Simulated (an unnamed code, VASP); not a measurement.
# Fe in VASP and in the unnamed code

```xyz
4
Lattice="3.6714 0.0000 0.0000 -1.8357 3.1795 0.0000 0.0000 0.0000 4.2095" Properties=species:S:1:pos:R:3 pbc="T T T"
Fe    0.0000    0.0000    1.0524
Fe    0.0000    0.0000    3.1572
Fe    0.0000    2.1197    3.1572
Fe    1.8357    1.0598    1.0524
```

Alike in both runs: functional r2SCAN; k mesh 15 × 15 × 12; occupations gaussian, width 0.1 eV; no spin polarisation.

The unnamed code relaxed the structure, and its values are those at the end. VASP's run is a single point on that final structure, the one shown.

```csv
,VASP,unnamed code
version,VASP 6.6.1,unnamed code
potentials or method,"VASP PAW PBE potentials, release 64 (Fe)","scalar-relativistic, plane waves, PAW"
plane-wave cutoff (eV),520,500
valence electrons in the cell,32,64
```

VASP gave:

- gap on the k mesh at the Fermi level (eV): none
- pressure (GPa): -0.4

**Question.** What did the unnamed code give for the same quantities?

**Answer.** gap on the k mesh at the Fermi level (eV): none; pressure (GPa): 0.0.

A gap of «none» marks a metal or a gap that the smearing closes. With one functional, cell and mesh, what is left measures potentials, basis and numerics. The two sets of potentials don't hold the same shells in valence.

Caveats: the PAW data sets were made with another functional, which shifts forces and pressure a little (VASP); the run has no spin polarisation. Spin polarisation is off, so any magnetic state and its effect on volume and gap are missing.
